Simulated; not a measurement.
# Structure optimisation: osmium, omega (AlB2-type)

These are results of DFT, revPBE, plane waves (420 eV) with PAW, scalar-relativistic, not measurements. (PAW data from PBE, frozen cores regenerated.)

k-point mesh 9×9×12, Fermi-Dirac smearing 0.1 eV, no spin polarisation. Cell and atoms relax.

Starting structure:

```
CELL_PARAMETERS angstrom
4.29204 0.00000 0.00000
-2.14602 3.71702 0.00000
0.00000 0.00000 2.63102
ATOMIC_POSITIONS crystal
Os 0.00000 0.00000 0.00000
Os 0.33333 0.66667 0.50000
Os 0.66667 0.33333 0.50000
```

Problem. The pressure at the start is 22.3 GPa. By how much does the volume change?

Solution. From 13.99 to 14.80 Å³ per atom, 5.8 %. The final cell has a = 4.334 Å, c = 2.729 Å (c/a = 0.630).

Problem. How much energy does the relaxation gain?

Solution. 63.5 meV per atom.

Path of the relaxation (the plane waves are chosen anew near the end, which can shift the energy a little):

```
step  E − E(final) (meV/atom)  V (Å³/atom)  P (GPa)  max force (eV/Å)
   0                    63.50       13.991    22.30             0.000
   1                    20.46       15.324   -11.61             0.000
   2                     0.74       14.860    -1.54             0.000
   3                     0.37       14.793     0.11             0.000
   4                     0.37       14.798     0.00             0.000
   5                     0.00       14.798    -0.03             0.000
```

Cost: the revPBE relaxation behind this (3 atoms in its input) took 11 s on 2 threads (processor not recorded). The program was a development build.
